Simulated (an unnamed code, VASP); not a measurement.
# BeSe: VASP beside the unnamed code

```xyz
2
Lattice="0.0000 2.5892 2.5892 2.5892 0.0000 2.5892 2.5892 2.5892 0.0000" Properties=species:S:1:pos:R:3 pbc="T T T"
Be    0.0000    0.0000    0.0000
Se    1.2946    1.2946    1.2946
```

The cell was built by a generator and needn't be a form met in nature.

Alike in both runs: functional PBE; k mesh 6 × 6 × 6; no spin polarisation.

The unnamed code relaxed the structure, and its values are those at the end. VASP's run is a single point on that final structure, the one shown.

```csv
,VASP,unnamed code
version,VASP 6.6.1,unnamed code
potentials or method,"VASP PAW PBE potentials, release 64 (Be, Se)",PAW plane waves
plane-wave cutoff (eV),520,420
occupations,"methfessel-paxton of order 1, width 0.1 eV","cold, width 0.1 eV"
valence electrons in the cell,8,18
```

VASP gave:

| Property | Result |
| --- | --- |
| gap on the k mesh at the Fermi level (eV) | 2.66 |
| pressure (GPa) | 0.2 |

**Question.** What did the unnamed code give for the same quantities?

**Answer.** gap on the k mesh at the Fermi level (eV): 2.67; pressure (GPa): 0.0.

The two sets of potentials don't hold the same shells in valence.

A k mesh can miss the band edges. A hybrid or GW would open this gap; PBE tends to underestimate it.

Time and hardware:

- unnamed code: 3.6 s of wall time on 1 thread of an Arm Neoverse V2, started by `dft run input.yaml --threads 1 --pin off --max-ram 2560MiB --backend cpu --events-out ev --progress --plain --runs-dir out`.

Each time is that of a single run on a shared host, so it is rough. The unnamed code's time covers its whole relaxation, of 5 steps. The unnamed code was a development build. These times show the scale of the cost.
